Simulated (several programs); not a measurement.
## HfO2 (2H monolayer) from semi-empirical methods to plane-wave DFT

HfO2 (2H monolayer), relaxed with r2SCAN in the unnamed code, was computed with several methods. The sheet's in-plane cell has a = 3.096 Å, b = 3.096 Å (γ = 120.0°), and its outermost atoms lie 2.31 Å apart along the normal. Hf has 6 O at 2.13 Å; O has 3 Hf at 2.13 Å. The cell comes from a prototype generator: it can be a known phase or a hypothetical one. Spin polarisation is off.

```xyz
3
Lattice="3.0960 0.0000 0.0000 -1.5480 2.6812 0.0000 0.0000 0.0000 29.6841" Properties=species:S:1:pos:R:3 pbc="T T F"
Hf    0.0000    1.7875    9.0000
O     1.5480    0.8937   10.1530
O     1.5480    0.8937    7.8470
```
The sheet repeats along a and b alone.

Gaps and times are for a single point on this cell. Times are rough, from shared hosts (AMD EPYC 7R13 Processor; Arm Neoverse V1; NVIDIA H100 80GB HBM3), and each method has its own mesh and cell size. PM6 (MOPAC), PM7 (MOPAC), GFN1-xTB (tblite), GFN2-xTB (tblite) treat a cluster of cells at its zone centre, which samples few k points: where these miss a band edge, the gap comes out too large for that reason alone. Gaps from k meshes are read at a limited set of points (mesh, symmetry points, PBE's band edges), so each method's own least gap may be somewhat smaller. xTB and the PM methods were fitted mostly to molecules, and can miss a solid's gap by electronvolts. Minimal bases can be far off for gaps. Times of the plane-wave ladder aren't listed, since it ran on unlike processors and cards. GLLB-SC's gap includes the derivative discontinuity. d marks a direct gap, i an indirect one (no mark: not told apart), a dash a value that wasn't computed or didn't pass its checks.

```json
{"method": "GFN1-xTB (tblite)", "kind": "tight binding", "gap (eV)": "2.25", "atoms computed": "cluster", "processor time": "–"}
{"method": "GFN2-xTB (tblite)", "kind": "tight binding", "gap (eV)": "2.06", "atoms computed": "cluster", "processor time": "–"}
{"method": "light PBE (260 eV and a coarse mesh)", "kind": "light plane-wave", "gap (eV)": "1.97 i", "atoms computed": "3", "processor time": "4.2 s"}
{"method": "PBE+SOC", "kind": "semilocal", "gap (eV)": "1.99 i", "atoms computed": "3", "processor time": "–"}
{"method": "PM7 (MOPAC)", "kind": "semi-empirical", "gap (eV)": "9.15", "atoms computed": "cluster", "processor time": "–"}
{"method": "PM6 (MOPAC)", "kind": "semi-empirical", "gap (eV)": "6.18", "atoms computed": "cluster", "processor time": "–"}
{"method": "LDA", "kind": "semilocal", "gap (eV)": "1.92 i", "atoms computed": "3", "processor time": "–"}
{"method": "PBE/single zeta (GPAW)", "kind": "small basis", "gap (eV)": "1.23 i", "atoms computed": "3", "processor time": "–"}
{"method": "PBE", "kind": "semilocal", "gap (eV)": "2.05 i", "atoms computed": "3", "processor time": "–"}
{"method": "PBE0", "kind": "hybrid", "gap (eV)": "4.31 i", "atoms computed": "3", "processor time": "–"}
{"method": "HSE06", "kind": "hybrid", "gap (eV)": "3.55 i", "atoms computed": "3", "processor time": "–"}
{"method": "r2SCANh", "kind": "hybrid", "gap (eV)": "3.34 i", "atoms computed": "3", "processor time": "–"}
{"method": "Hartree-Fock", "kind": "exact exchange", "gap (eV)": "11.98 i", "atoms computed": "3", "processor time": "–"}
{"method": "HSE06+SOC", "kind": "hybrid", "gap (eV)": "3.48 i", "atoms computed": "3", "processor time": "–"}
{"method": "r2SCAN", "kind": "semilocal", "gap (eV)": "2.49 i", "atoms computed": "3", "processor time": "–"}
{"method": "GLLB-SC (GPAW)", "kind": "model potential", "gap (eV)": "4.32", "atoms computed": "3", "processor time": "–"}
```

Against HSE06 (3.55 eV) and with closed or daggered gaps left aside, the nearest gap at the points sampled is that of HSE06+SOC (-0.07 eV) and the farthest that of Hartree-Fock (+8.43 eV). HSE06 is only a yardstick of convenience, and nearness to it can be luck.

Only the rows marked +SOC include spin-orbit coupling.
